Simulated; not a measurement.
**CsCl: the cell at several levels of theory**

The task here is to estimate one member of a computed series from the others.

Program: an electronic-structure code. PAW datasets, plane waves, zero pressure. The structure was generated, not taken from experiment, and needn't be the ground state; spin polarisation is off.

### The system as given

Space group Fm-3m (No. 225), cubic; a = 6.948 Å in the conventional setting, 41.93 Å³ an atom. Near Cs stand 6 Cl at 3.47 Å; near Cl stand 6 Cs at 3.47 Å.

As a file:

```
CELL_PARAMETERS angstrom
0.00000 3.47397 3.47397
3.47397 0.00000 3.47397
3.47397 3.47397 0.00000
ATOMIC_POSITIONS crystal
Cs 0.00000 0.00000 0.00000
Cl 0.50000 0.50000 0.50000
```

The first run:

The input, input.yaml:

```yaml
crystal:
  lattice:
    - [0.0, 3.473969, 3.473969]
    - [3.473969, 0.0, 3.473969]
    - [3.473969, 3.473969, 0.0]
  atoms:
    - { symbol: Cs, position: [0.0, 0.0, 0.0] }
    - { symbol: Cl, position: [0.5, 0.5, 0.5] }
kpoints:
  mp_grid: { grid: [6, 6, 6] }
hamiltonian:
  xc: pbe
scf:
  occupations: { method: fermi_dirac, width: 0.02 }
relax:
  f_tol: 0.005
  cell: {}
output:
  write_density: true
  write_potential: true
  elf: true
  volumetric_format: npy
```

On the command line:

```bash
$ dft run input.yaml --threads 2 --pin off --max-ram 2211MiB --backend cpu --events-out ev --progress --plain --runs-dir out
```

Steps of the session up to this table: PBE: cell and atoms; Relaxing with r2SCAN; Relaxing with PBEsol; Relaxing with LDA; HSE06: cell and atoms.

One of the session's tables, all rows but one given; the rest of the session is left out.

It belongs to the step «The cells side by side». 

| level | a (Å) | volume (Å³/atom) |
| --- | --- | --- |
| PBE | ? | ? |
| r2SCAN | 7.005 | 42.959 |
| PBEsol | 6.897 | 41.008 |
| LDA | 6.737 | 38.228 |
| HSE06 | 7.040 | 43.618 |

Q: Estimate the row for PBE from the others.

The run gave: a (Å): 7.069; volume (Å³/atom): 44.162. In the column «a (Å)» it is the highest.

In words: The first relaxation changed the volume by +5.3 % from the start. LDA gives the smallest cell and PBE the largest; they differ by 15.5 % in volume, a mean of 4.9 % in length. The meshes differ: PBE 6×6×6, r2SCAN 6×6×6, PBEsol 6×6×6, LDA 6×6×6, HSE06 4×4×4.

Wall time of the runs with 2 atoms in the input: PBE relaxation, 2.5 s; PBEsol relaxation, 2.6 s; LDA relaxation, 3.5 s; r2SCAN relaxation, 5.8 s; HSE06 relaxation, 38 s. They ran on 2 threads of Arm Neoverse V2. This isn't a like-for-like benchmark. The hosts were shared, so the times are rough. The program was a development build.
